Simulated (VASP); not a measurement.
TePt: core levels with PBE

Crystal: TePt.

```xyz
2
Lattice="3.9549 0.0000 0.0000 -1.9774 3.4250 0.0000 0.0000 0.0000 3.8598" Properties=species:S:1:pos:R:3 pbc="T T T"
Pt    0.0000    0.0000    0.0000
Te    1.9774    1.1417    1.9299
```

Measurements of this composition are mostly on another form, of space group No. 166.

```yaml
Program: VASP 6.6.1
Task: core levels
Functional: PBE
Potentials_or_basis: VASP PAW PBE potentials, release 64 (Pt, Te)
Cutoff: 520 eV
k_mesh: 8 × 8 × 7
Occupations: gaussian, width 0.02 eV
Spin: no spin polarisation
Further_INCAR_settings: ALGO = Fast; EDIFF = 1e-06
```

* Pressure: -11.8 GPa
* Band gap on the k mesh: none (metal or under the smearing width)

Stress tensor (GPa, compression positive):
```
-10.08   0.00   0.00
  0.00 -10.08   0.00
  0.00   0.00 -15.20
```

Levels at points of the mesh, in eV from the Fermi level:
| k point | band 6 | band 7 | band 8 | band 9 | band 10 | band 11 |
| --- | --- | --- | --- | --- | --- | --- |
| (0.00, 0.00, 0.00) | -2.09 | -1.48 | 0.42 | 0.89 | 0.89 | 6.11 |
| (0.50, 0.00, 0.00) | -2.20 | -1.44 | -1.13 | 1.45 | 2.39 | 5.41 |

Core levels (eV, on the scale of the bands):
```tsv
atom	levels
1 Pt	1s -78390.9, 2s -13760.4, 2p -11920.7, 3s -3224.3, 3p -2688.8, 3d -2109.2, 4s -684.6, 4p -509.1, 4d -296.2, 4f -59.6, 5s -91.1, 5p -45.2
2 Te	1s -31610.7, 2s -4838.2, 2p -4341.6, 3s -954.3, 3p -793.0, 3d -549.2, 4s -153.7, 4p -103.7, 4d -31.0
```

Run time: 18 s on 1 thread of Intel(R) Xeon(R) Platinum 8488C (Sapphire Rapids), with other jobs on the host, peak memory 0.17 GiB.

Spin-orbit coupling is left out, which matters for the levels of Pt, Te.
